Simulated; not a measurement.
MgTe: pressure and energy less free atoms against volume per atom

All results are calculated. Periodic Kohn-Sham DFT of a crystal at fixed atoms; pressure and stress are positive in compression; the energy is the free energy less that of spherical unpolarised free atoms; site moments are those in the method's own spheres, positive along +z.

Cell of the first row (space group Fm-3m, No. 225):
```
cell vectors (Å)
   0.0000     2.9274     2.9274
   2.9274     0.0000     2.9274
   2.9274     2.9274     0.0000
atoms (fractions of the cell vectors)
Mg  0.00000  0.00000  0.00000
Te  0.50000  0.50000  0.50000
```

Settings of every row: method all-electron LAPW; functional PBE; relativity scalar; k mesh 11x11x11; filling fermi-dirac; smearing width 0.08 eV; basis error target 0.5 meV/atom; nucleus gaussian.

Atom start moment: 0 on all atoms.

Limits: no spin-orbit coupling on heavy atoms; the cell comes from a prototype or a list of computed structures and needn't be the stable phase.

| row | volume per atom (Å³) | pressure (GPa) | energy less free atoms (eV/atom) |
| --- | --- | --- | --- |
| 1 | 25.087 | 3.201 | -3.1162 |
| 2 | 26.14 | 0.956 | -3.1296 |
| 3 | 26.674 | ? | ? |
| 4 | 27.207 | -0.889 | -3.1296 |
| 5 | 28.274 | -2.386 | -3.1185 |

Question: what pressure and energy less free atoms should row 3 give?

Worked fit of pressure. Take u = (V_r/V)^(2/3) − 1 with V_r = 26.674 Å³ an atom, which is twice the finite (Eulerian) strain; such expansions in the strain, on which the Birch-Murnaghan equation of state is built, carry the rest volume and the bulk modulus. The shown rows have u = 0.04174, 0.01357, -0.0131, -0.03809. Least squares give pressure = −0.016 + 69.285 × u + 186.09 × u² GPa; a straight line predicts inner rows, each left out in turn, worse (root mean square 0.19 against 0.0058 GPa). The rows lie off it by 0.001, -0.002, 0.003, -0.001. The pressure vanishes at u = 0.0002, or V = 26.66 Å³ an atom, and there the bulk modulus at fixed shape and fractions is B = −V dP/dV = (2/3)(1 + u) dP/du = 46.3 GPa. The withheld row has u = 0, so the fit gives −0.016 + 69.285 × (0) + 186.09 × (0)² = -0.016 GPa.

The calculation gave -0.015 GPa. The fit lies 0.001 GPa (6.7 % of the value, 0.018 % of the column's range) below it, one unit of the last digit.

Worked fit of energy less free atoms. Take u = (V_r/V)^(2/3) − 1 with V_r = 26.674 Å³ an atom, which is twice the finite (Eulerian) strain; such expansions in the strain, on which the Birch-Murnaghan equation of state is built, carry the rest volume and the bulk modulus. The shown rows have u = 0.04174, 0.01357, -0.0131, -0.03809. Least squares give energy less free atoms = −3.13114 − 0.0029 × u + 8.639 × u² eV/atom; a straight line predicts inner rows, each left out in turn, worse (root mean square 0.0087 against 3.6e-05 eV/atom). All shown rows lie on it to the printed digit. Its lowest point lies at u = 0.0002, or V = 26.67 Å³ an atom, and the curvature there gives the bulk modulus at fixed shape and fractions, B = (4/9)(1 + u)² E″(u)/V = 46.2 GPa. The withheld row has u = 0, so the fit gives −3.13114 − 0.0029 × (0) + 8.639 × (0)² = -3.1311 eV/atom.

The calculation gave -3.1311 eV/atom. The fit meets it to the printed digit.

Cost: 5 timed runs behind this (inputs of 2 atoms) took 5.2 to 7.6 s of wall time each (median 5.5 s), on one thread (processor not recorded). The program was a development build.
